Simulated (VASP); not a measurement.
Set up this calculation in VASP 6.6.1, as the native input.

```yaml
Task: relaxation of cell and atoms
Functional: PBE
Potentials_or_basis: VASP PAW PBE potentials, release 64 (Mg, Zn, O)
Cutoff: 520 eV
k_mesh: 5 × 5 × 5
Occupations: gaussian, width 0.15 eV
Spin: no spin polarisation
Further_INCAR_settings: PREC = Normal; ALGO = Fast; EDIFF = 0.0001; IBRION = 2; EDIFFG = -0.08; NSW = 24; ISIF = 3
```

The structure of MgZn2O3 lies in POSCAR:

```
MgZn2O3
1.0
   -2.0906526700      2.0906526700      4.1642837900
    2.0906526700     -2.0906526700      4.1642837900
    2.0906526700      2.0906526700     -4.1642837900
Mg Zn O
1 2 3
Direct
    0.0000000000      0.0000000000      0.0000000000
    0.7500000000      0.2500000000      0.5000000000
    0.2500000000      0.7500000000      0.5000000000
    0.5000000000      0.0000000000      0.5000000000
    0.0000000000      0.5000000000      0.5000000000
    0.5000000000      0.5000000000      0.0000000000
```

The cell was built by a generator and needn't be a form met in nature.

The input as run:

INCAR

```
  PREC = Normal
  ENCUT = 520
  EDIFF = 1E-4
  ISMEAR = 0
  SIGMA = 0.15
  LREAL = False
  LASPH = True
  NELM = 60
  ALGO = Fast
  ISIF = 3
  LWAVE = False
  LCHARG = False
  GGA = PE
  IBRION = 2
  NSW = 24
  EDIFFG = -0.08
```

KPOINTS

```
regular mesh
0
Gamma
  5 5 5
```

Potentials or basis: VASP PAW PBE potentials, release 64 (Mg, Zn, O).

The run is started by

```console
$ cat potpaw_PBE.64/Mg/POTCAR potpaw_PBE.64/Zn/POTCAR potpaw_PBE.64/O/POTCAR > POTCAR
$ mpirun -np 1 vasp_std > vasp.out
```

Results of the run:

| Property | Result |
| --- | --- |
| Relaxed volume | 12.25 Å³/atom |
| Relaxed cell | a = 5.204 Å, b = 5.204 Å, c = 5.204 Å, α = 133.23°, β = 133.23°, γ = 68.30° |
| Space group after relaxing (to 0.05 Å) | I4/mmm (No. 139) |
| Energy gained by relaxing | 8.9 meV/atom |
| Ionic steps | 6 |
| Pressure after relaxing | -0.2 GPa |
| Band gap on the k mesh | none (metal or under the smearing width) |

Caveat: the k mesh is coarse (spacing up to 0.43 Å⁻¹), so the values aren't converged.

Run time: 55 s on 1 thread of AMD EPYC 9R45 96-Core Processor (Zen 5), with other jobs on the host, peak memory 0.15 GiB.
